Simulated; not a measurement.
# KYbO2 (NaFeO2 type): from the first guess to the electronic structure, part 2 of 2

What volume does KYbO2 (NaFeO2 type) take, and is it a metal or an insulator at this level? The pressure is brought towards zero step by step, and the electronic structure follows. The start comes from a prototype table, not from a measured structure.

DFT PBEsol, scalar-relativistic, plane waves, PAW. Earlier steps stand in the parts before.

## Step 4: Bands and density of states at the final cell

Input file input.yaml:

```yaml
crystal:
  lattice:
    - [1.6915418604, 0.9766121484, 6.1163317654]
    - [-1.6915418604, 0.9766121484, 6.1163317654]
    - [0.0, -1.9532242969, 6.1163317654]
  atoms:
    - { symbol: K, position: [0.5, 0.5, 0.5] }
    - { symbol: Yb, position: [0.0, 0.0, 0.0], spin: 0.87 }
    - { symbol: O, position: [0.2715050599, 0.2715050599, 0.2715050599] }
    - { symbol: O, position: [0.7284949401, 0.7284949401, 0.7284949401] }
basis:
  ecutwfc: 420
  ecutrho_ratio: 4
kpoints:
  mp_grid: { grid: [10, 10, 10] }
  band_path:
    path:
      - [[0.0, 0.0, 0.0], [0.5, 0.5, 0.5], [0.81633639, 0.18366361, 0.5]]
      - [[0.5, -0.18366361, 0.18366361], [0.5, 0.0, 0.0], [0.0, 0.0, 0.0], [0.34183181, -0.34183181, 0.0]]
      - [[0.65816819, 0.0, 0.34183181], [0.5, 0.0, 0.5], [0.0, 0.0, 0.0]]
    npoints: 14
hamiltonian:
  xc: pbesol
scf:
  occupations: { method: gaussian, width: 0.05 }
  lower_state_search: "off"
  n_extra_bands: 17
output:
  forces: true
  stress: true
  eigenvalues: true
  populations: true
  hubbard: { sites: [{ species: Yb, l: f }] }
  dos: { projected: true, de: 0.02, nscf_kmesh: { grid: [15, 15, 15] } }
  bader: false
magnetization:
  spin_polarized: true
checkpoint:
  read: start.run
  write: ck
  compress: false
  write_wavefunctions: false
  write_every: 100000
```

It reads its starting density from start.run, saved by an earlier run on this cell.

The program printed:

```text
Warning: checkpoint.read: spin seed differs: saved 7600948852c8…, current e26e320d3080…; the loaded state replaces the seed-built initial guess (but the starting_ns of a DFT+U solve that opens without the state's occupation matrices), so the run may converge into the producing seed's basin, or, where the symmetry group that follows from this deck's starting moments and starting_ns does not hold the saved magnetisation, lose that magnetisation at its first build. Where atoms have moved since the state was saved, this difference can also decide whether moments are moved with them. A self-consistent run of this deck without the state starts from its starting moments and, under a DFT+U term, its starting_ns
Warning: RAYON_NUM_THREADS=4 ignored (pool sized by the plan → 4); use --threads N
basis.fft_grid_basis auto: the FFT boxes are laid along the combinations [[1, 0, -1], [0, 1, -1], [0, 0, 1]] of the cell's own vectors, 3.383, 3.383 and 6.421 Å long. The dense box has 24×24×45 points. Along the cell's own vectors, as sized, it would have 45×45×45, 3.52 times as many. Of the 12 symmetry operations that the crystal satisfies within crystal.symmetry.tolerance (time reversal apart; of a slab, those that keep its plane) the dense box along the cell's own vectors carries 12, and the one as laid loses 8 of those. basis.fft_grid_basis: typed keeps the cell's own vectors: state it where this run's energies or levels are differenced outside the engine with another run's, or held beside a run that keeps those vectors.
Yb: projections on atomic orbitals take those of the free atom [Kr 4d10] 4f14 5s2 5p6 5d0 6s2, of charge +0.00 (hamiltonian.pseudopotentials.projection_atoms); the dataset's partial waves leave at most 1.5e-4 of an orbital's norm unspanned inside its sphere
scf.n_extra_bands = 17 over 23 filled bands (N_el = 45.0): the run solves 40 bands
Engine: dft, aarch64-unknown-linux-gnu
Pseudopotentials: kind: paw
Pseudopotential: K, paw, valence charge 9, recommended cutoff 420 eV (normal), K.paw
Pseudopotential: Yb, paw, valence charge 24, recommended cutoff 420 eV (normal), Yb.paw
Pseudopotential: O, paw, valence charge 6, recommended cutoff 420 eV (normal), O.paw
Functional definition: PBEsol
  exchange = pbesol_x
  correlation = pbesol_c
Crystal: 4 atoms, lattice volume = 60.624 Å³
Basis set: ecut = 420 eV, 1191 PW (Γ), FFT grids on a1−a3, a2−a3, a3, exchange–correlation on 48×48×90 points (8 copies of the dense FFT grid, shifted against one another)
Bands: 40, of which v1, the nominal top of the filled ones, is band 23 counted from 1 (22 counted from 0)
Symmetry: 12 space group operations
Space group: R-3m (ITA 166), of the structure as read, at distance tolerance 3.9e-5 Å
Magnetic group: BNS 166.97 (UNI 1327), of the structure as read, at distance tolerance 3.9e-5 Å
k-points: 116 of 1000
Non-local potential: K, projectors of the file, l = 0: 3, l = 1: 2, l = 2: 2
Non-local potential: Yb, projectors of the file, l = 0: 3, l = 1: 2, l = 2: 2, l = 3: 3
Non-local potential: O, projectors of the file, l = 0: 2, l = 1: 2, l = 2: 1
PAW form: soft (Blöchl's): semilocal exchange-correlation on the pseudo side does not see the compensation charge
PAW frozen core: K, regenerated for the run's functional, and the local potential with it (the file was generated under x = pbe(κ = 0.804, μ = 0.2195149727645171), c = pbe(β = 0.06672455060314922))
PAW frozen core: Yb, regenerated for the run's functional, and the local potential with it (the file was generated under x = pbe(κ = 0.804, μ = 0.2195149727645171), c = pbe(β = 0.06672455060314922))
PAW frozen core: O, regenerated for the run's functional, and the local potential with it (the file was generated under x = pbe(κ = 0.804, μ = 0.2195149727645171), c = pbe(β = 0.06672455060314922))
PAW one-centre angular grid: K, 110 points (default); XC on 64 Gauss nodes
PAW one-centre angular grid: Yb, 590 points (default); XC on 64 Gauss nodes
PAW one-centre angular grid: O, 110 points (default); XC on 64 Gauss nodes
Initial density: read from a saved state, or passed on in memory by an earlier SCF of this step, an earlier step, the calling program or the single point that the run made first
Stability of the state it starts from, as read at its close in the collinear treatment: not read negative (Ritz values of 1 − χ₀K, real part plus size of imaginary part, from 0.76 to 1.0, by its mixing steps under the symmetry group of the SCF that read it); its run was given moments
Starting moments: Σ|m| = 0.87 μB on 1 of 4 sites; this step starts from the density that it was given
Initial wavefunctions: pseudopotential atomic-orbital guess
Functional: x = pbesol(κ = 0.804, μ = 0.12345679012345678), c = pbesol(β = 0.046)
iter 1 solved again at ethr=8.13e-7 eV; its pass at ethr=3.10e-3 eV (dr2=3.66e-4 eV) is discarded
SCF iter   1: F=—  HF=-16319.010007 eV  |F-HF|=—  |Δ(HF+E_count)|=         —  Δρ=1.00e-6 (↑1.00e-6 ↓9.65e-7)  dr2=8.16e-10  dr2_m=1.76e-11  M=1.000 μB ∫|m|=1.035 μB  β_m=0.30  ethr=8.13e-7  ⟨swp⟩=3.5  Hψ=75841  notcnv=0
eigensolver tolerance schedule: the retry pair's looser diagonalisation over-reported the residual by 447981.09 of it (diagonalisation noise at an unbounded share of the residual, at the tolerance the schedule requests for it); recorded, not acted on — ethr = c·dr2/N_el stays at c = 1.0e-1
preconditioner: auto → Kerker (q_TF=auto, 2.596 Å⁻¹)  [metal: Δε(μ)=0.009 eV  Ē_g=19.073 eV  σ=0.050 eV  W_gap=0.10  n_scr=22 (ndim 8)  ℏωp=31.3 eV  f_vac=0.060  D(μ)=4.42/eV (n_scr^D=42)]
spin=Collinear: Kerker preconditioning applied to the charge; magnetization (m = ρ↑ − ρ↓) channel mixes plain (no charge-response kernel on spin).
SCF iter   2: F=—  HF=-16319.010007 eV  |F-HF|=—  |Δ(HF+E_count)|=   6.72e-8  Δρ=1.70e-6 (↑5.25e-7 ↓1.70e-6)  dr2=2.37e-9  dr2_m=2.11e-10  M=1.000 μB ∫|m|=1.035 μB  β_m=0.30  ethr=1.81e-12  ⟨swp⟩=9.3  Hψ=48797  notcnv=0
SCF iter   3: F=-16319.010007 eV  HF=-16319.010007 eV  |F-HF|=3.44e-10  |Δ(HF+E_count)|=  4.73e-10  Δρ=4.92e-7 (↑3.10e-7 ↓4.92e-7)  dr2=2.30e-10  dr2_m=6.75e-12  M=1.000 μB ∫|m|=1.035 μB  ethr=1.81e-12  ⟨swp⟩=1.9  Hψ=21815  notcnv=0
SCF 1 converged in 3 iterations: F = -16319.010007 eV  dr2 = 2.30e-10
NSCF: frozen V_eff on 101 k-points
NSCF: frozen V_eff on 344 k-points
SCF converged after 3 iterations
Magnetization: 1.0000 μB (23.0000 up, 22.0000 down)
Absolute magnetization: 1.0352 μB (∫|ρ↑−ρ↓|, with the PAW one-centre terms)
Spin contamination: 0.0008 ħ² per cell (⟨S²⟩ above its minimum at these occupations)
Per-site moments (μB) at R_I (Å): [(0.0016570744190867763, 1.130854042547737), (0.7895104759574416, 0.9317520582550134), (0.10332387072581148, 0.9317520582550134), (0.10332387072581144, 0.9317520582550134)]
Free energy (F): -16319.010007 eV
Harris-Foulkes:  -16319.010007 eV  (|F-HF|=3.44e-10)
Internal energy: -16319.004478 eV  (E = F + TS)
E sigma→0 (E₀):  -16319.007242 eV
Entropy (-TS):   -0.005529 eV (-1.382 meV/atom)
Fermi energy:    10.142765 eV
--- Per-component energies (eV) ---
  E_band       = -23.035324
  E_kinetic    = 976.722043
  E_local      = -7996.240637  (includes V_loc(G=0)·N_el)
  E_nonlocal   = 623.678173
  E_hartree    = 3443.994368
  E_xc         = -451.415710
  E_vxc        = -566.827916  (∫ρ·V_xc dr)
  E_paw        = -8279.537075  (= ΣΔE_a)
  E_vpaw       = 51.638491  (= ΣTr[D̂ρ^β])
  E_aug_tail   = 0.004799  (compensation charges beyond the density's cutoff)
  E_ewald      = -4637.518095
  E_core_change = 1.307655  (= ΣΔE_core)
  E_smearing   = -0.005529  (= −TS)
  E_closure    = 0.000000  (closes the sum)
  Σ components = -16319.010007   (vs F -16319.010007, Δ=0.00e0)
--- Forces (eV/Å), atoms counted from 1 ---
  atom   1  K     -0.00000000    -0.00000000    -0.00000000
  atom   2  Yb    -0.00000000     0.00000000     0.00000000
  atom   3  O      0.00000000     0.00000000    -0.00015365
  atom   4  O     -0.00000000    -0.00000000     0.00015365
  max |Σ_I F_I| component: 4.63e-18 eV/Å
--- Stress (GPa, compression-positive) ---
        0.001520       0.000000      -0.000000
        0.000000       0.001520       0.000000
       -0.000000       0.000000      -0.000239
  P = ⅓ Tr σ = 0.0009 GPa (0.009 kbar)
--- Band table (eV; the first three rows and the last of 232) ---
  k-point 0 ↑: bands = ["-40.8664", "-19.1871", "-13.2385", "-12.6181", "-12.6181", "-6.8885", "-5.8925", "-2.4240", "-2.3231", "-2.3231", "6.1823", "7.1233", "7.1233", "7.7944", "8.0954", "8.0954", "9.1767", "9.1775", "9.2057", "9.2057", "9.5575", "9.9404", "9.9404", "13.1965", "15.4207", "16.0891", "16.0891", "17.1794", "17.9595", "18.3385", "18.3385", "19.4184", "19.4184", "21.7323", "21.7323", "22.8845", "23.3033", "26.4539", "26.4539", "27.0343"]
  k-point 1 ↑: bands = ["-40.8625", "-19.1722", "-13.2085", "-12.7305", "-12.6342", "-6.7658", "-5.9387", "-2.4438", "-2.4140", "-2.3453", "6.3227", "7.1229", "7.1771", "7.8315", "7.9322", "8.0888", "9.1780", "9.1856", "9.2057", "9.2091", "9.5324", "9.7308", "9.8655", "13.6000", "15.6002", "15.9580", "16.3347", "17.1214", "17.3258", "18.5392", "18.8384", "19.4191", "19.4929", "21.6737", "21.7503", "23.1094", "23.5977", "26.3187", "26.7820", "27.5241"]
  k-point 2 ↑: bands = ["-40.8522", "-19.1326", "-13.1368", "-12.9946", "-12.6762", "-6.4877", "-6.0493", "-2.6487", "-2.4706", "-2.4028", "6.5883", "7.1161", "7.3094", "7.5807", "7.9266", "8.0709", "9.1679", "9.2027", "9.2039", "9.2095", "9.4108", "9.5021", "9.7078", "14.4172", "15.2939", "16.3926", "16.8499", "16.9825", "17.0205", "18.7684", "19.1177", "19.4694", "19.9182", "21.5468", "22.3586", "22.7523", "25.1663", "25.8806", "27.5775", "28.4089"]
  k-point 115 ↓: bands = ["-40.5434", "-19.1870", "-13.0472", "-12.3873", "-12.3873", "-6.8998", "-5.5190", "-2.4692", "-2.3218", "-2.3218", "6.7605", "7.3034", "7.3034", "7.7146", "8.3541", "8.3541", "9.6178", "9.7098", "9.7301", "9.7301", "10.2613", "10.3900", "10.3900", "14.4633", "15.0222", "16.3929", "16.3929", "16.7270", "17.2228", "18.1414", "18.1414", "20.1885", "20.1885", "20.3905", "20.3905", "24.2274", "25.3724", "27.4880", "28.4839", "29.0331"]
--- Löwdin populations: 4 sites ---
  site symbol       q [e]    m [muB]
     0      K      8.0976     0.0015
     1     Yb     23.3815     0.7071
     2      O      6.6726     0.1422
     3      O      6.6726     0.1422
  spilling = 0.003903 (of n_electrons = 45.000000)
--- Occupation matrices: 1 shell (Löwdin-built; ε = 2.00e-2, provisional) ---
  Yb1 f_4F: site group D3d (-3m)
  Yb1 f_4F up     Tr n = 6.9870  λ = 0.998 0.998 0.998 0.998 0.999 0.999 0.999  [7× z3 0.14 Eu(0.57)]
  Yb1 f_4F dn     Tr n = 6.2643  λ = 0.555 0.880 0.880 0.977 0.977 0.996 0.998  [y(3x2-y2) 0.56 A2u(1.00) | 2× z(x2-y2) 0.50 Eu(1.00) | 4× x(x2-3y2) 0.25 Eu(0.50)]
  Tr n, λ and their labels are of the run-group-symmetrised matrices; stabiliser: 12 of 24 elements of G0×{1,Θ} (closed), max defect 7.7e-15 at τ = 4.2e-3
```

It took 41 s on 4 threads of an Arm CPU, shared host; peak memory 1.1 GiB.

In short: volume 15.156 Å³/atom, pressure 0.00 GPa, metallic, moments in the atoms' spheres Yb 0.79; O 0.10 μB.

Levels next to the Fermi level at the named points, in eV from the Fermi level:

| point | filled | empty |
| --- | --- | --- |
| Γ ↑ | -0.58 -0.20 -0.20 | 3.05 5.28 5.95 |
| T ↑ | -0.90 -0.25 -0.25 | 4.26 4.84 6.23 |
| H2 ↑ | -0.88 -0.83 -0.82 | 4.76 5.89 6.65 |
| H0 ↑ | -0.88 -0.83 -0.82 | 4.76 5.89 6.65 |
| L ↑ | -0.89 -0.67 -0.56 | 4.37 4.74 6.65 |
| S0 ↑ | -0.88 -0.83 -0.82 | 4.80 6.15 6.19 |
| S2 ↑ | -0.88 -0.83 -0.82 | 4.80 6.15 6.19 |
| F ↑ | -0.88 -0.55 -0.52 | 3.15 5.92 |
| Γ ↓ | -0.42 -0.41 -0.41 | 0.29 0.29 0.29 |
| T ↓ | -0.43 -0.41 -0.41 | 0.12 0.25 0.25 |
| H2 ↓ | -0.29 -0.27 -0.14 | 4.79 5.93 6.70 |
| H0 ↓ | -0.29 -0.27 -0.14 | 4.79 5.93 6.70 |
| L ↓ | -0.31 -0.10 -0.01 | 4.41 4.77 6.71 |
| S0 ↓ | -0.28 -0.27 -0.14 | 4.84 6.20 6.22 |
| S2 ↓ | -0.28 -0.27 -0.14 | 4.84 6.20 6.22 |
| F ↓ | -0.35 -0.30 -0.07 | 0.10 3.17 5.97 |

Empty levels over 7.0 eV, where the set of bands solved is no longer complete, are left out.

Bands that cross the Fermi level on the path (counted from 0), with the number of crossings: 20 ↓: 4, 21 ↓: 4, 22 ↓: 4.

States per cell in windows of 1 eV (zero at the Fermi level), total and by projection:

| from | to | up | down | Yb 4f | O 2p | Yb 5d |
| --- | --- | --- | --- | --- | --- | --- |
| -7 | -6 | 0.00 | 0.00 | 0.00 | 0.00 | 0.00 |
| -6 | -5 | 0.00 | 0.00 | 0.00 | 0.00 | 0.00 |
| -5 | -4 | 0.04 | 0.01 | 0.00 | 0.04 | 0.02 |
| -4 | -3 | 1.26 | 1.09 | 0.06 | 1.67 | 0.41 |
| -3 | -2 | 4.69 | 3.06 | 1.11 | 5.60 | 0.71 |
| -2 | -1 | 1.32 | 1.84 | 1.59 | 1.46 | 0.04 |
| -1 | 0 | 5.69 | 5.79 | 10.30 | 1.02 | 0.06 |
| 0 | 1 | 0.00 | 1.21 | 0.89 | 0.29 | 0.01 |
| 1 | 2 | 0.00 | 0.00 | 0.00 | 0.00 | 0.00 |
| 2 | 3 | 0.00 | 0.00 | 0.00 | 0.00 | 0.00 |
| 3 | 4 | 0.23 | 0.22 | 0.00 | 0.03 | 0.20 |
| 4 | 5 | 0.78 | 0.76 | 0.00 | 0.14 | 0.70 |
| 5 | 6 | 1.20 | 1.14 | 0.00 | 0.28 | 1.07 |

The projection uses the shells of the potentials' files: it has no valence p orbitals on K, Yb, nor d on K, so such weight is missing from the shares.

The shells' filling, with natural orbitals sorted by occupation:

| shell | channel | electrons | over 0.8 | 0.2 to 0.8 | under 0.2 |
| --- | --- | --- | --- | --- | --- |
| Yb 4f (atom 2) | up | 6.99 | 7 | 0 | 0 |
| Yb 4f (atom 2) | down | 6.26 | 6 | 1 | 0 |

Spin moments on the atoms, as numbers (put along z; the direction is arbitrary without spin–orbit coupling):

| atom | x (μB) | y (μB) | z (μB) |
| --- | --- | --- | --- |
| Yb2 | 0.00 | 0.00 | 0.79 |
| O3 | 0.00 | 0.00 | 0.10 |
| O4 | 0.00 | 0.00 | 0.10 |

## Step 5: Summary of results

The summary covers parts 1 to 2. Changes of volume or cell count from the first structure of part 1.

| quantity | value |
| --- | --- |
| space group | R-3m (No. 166) |
| conventional cell | a = 3.383 Å, b = 3.383 Å, c = 18.349 Å, α = 90.00°, β = 90.00°, γ = 120.00° |
| volume | 15.156 Å³/atom |
| pressure | 0.00 GPa |
| gap | none (metal) |
| states at the Fermi level | 5.6 per eV per cell |
| spin moments in spheres | Yb 0.79; O 0.10 μB |

What this shows: Over the one relaxation shown the cell moved from 15.04 to 15.16 Å³/atom, a change of +0.8 %, where the pressure is zero within 0.01 GPa. Only this one magnetic order is considered here. It comes out metallic; the largest share of the states at the Fermi level is Yb 4f (78 % of the projected weight). No U or exact exchange acts on the open f shell of Yb, so the metal found here may be the functional's error. Spin–orbit coupling is left out, though the cell holds Yb; it splits the 4f levels.
